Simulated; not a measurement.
The calculation used an electronic-structure code, DFT PBE, scalar-relativistic, plane waves, PAW. Cutoff 420 eV, Γ-centred meshes of about 0.25 Å⁻¹ or finer for metals and 0.3 Å⁻¹ for insulators (2π included), Gaussian smearing. No spin polarisation.

All energies are static (0 K, no zero-point motion).

Compare these two cells of Sn3Se2, each relaxed at this level.

A.

```
Sn Se
1.0
     3.69716    0.00000    0.00000
     0.00000    3.69716    0.00000
     0.00000    0.00000   19.58712
Sn Se
6 4
Cartesian
  1.8486 0.0000 1.2160
  1.8486 0.0000 4.7036
  1.8486 0.0000 12.6459
  0.0000 1.8486 14.8835
  0.0000 1.8486 18.3712
  0.0000 1.8486 6.9412
  1.8486 0.0000 8.1652
  1.8486 0.0000 16.8646
  0.0000 1.8486 11.4219
  0.0000 1.8486 2.7226
```

B.

```
Sn Se
1.0
     1.98391    1.14541   10.09384
    -1.98391    1.14541   10.09384
     0.00000   -2.29082   10.09384
Sn Se
3 2
Direct
  0.20657 0.20657 0.20657
  0.79343 0.79343 0.79343
  0.00000 0.00000 0.00000
  0.60203 0.60203 0.60203
  0.39797 0.39797 0.39797
```

**Question.** Which would you expect to be lower, and how large is the difference?

**Answer.** B is lower, by 68 meV/atom. A has space group P4/nmm (No. 129), 26.8 Å³/atom and no gap on its mesh; B has the anti-tetradymite type, space group R-3m (No. 166), 27.5 Å³/atom and no gap. Counting Se atoms around Sn (those within 1.25 times the shortest such distance or 1.15 times the sum of covalent radii, 1.27 where that leaves under three; the shortest distance is added where it exceeds 1.18 times the sum of covalent radii; a slash parts the counts of unlike sites), A has Sn 4/5 from 3.3 Å and B has Sn 3/6. Both come from trial cells of a structure search, whose lowest cell (Cm, 28.5 Å³/atom) lies 101 meV/atom below the lower of the two.

No dispersion correction is applied, so the spacing and binding between layers, chains or molecules are poorly described (P4/nmm), and this can change margins and order among such cells. Cells relaxed within their symmetry can be saddle points. Some structure types and database cells were kept out of the candidates from the start, so a known form may be missing.

Time and hardware: 3 of the runs behind this (PBE cell relaxation; inputs of 5 to 10 atoms) needed 6.9 to 9.7 min of wall time each, on 1 to 4 threads of Arm Neoverse V1. Launch command of the longest: `dft run input.yaml --threads 1 --pin off --max-ram 2560MiB --backend cpu --events-out ev --progress --plain --runs-dir out`. The hosts were shared, so the times are rough. The program was a development build.
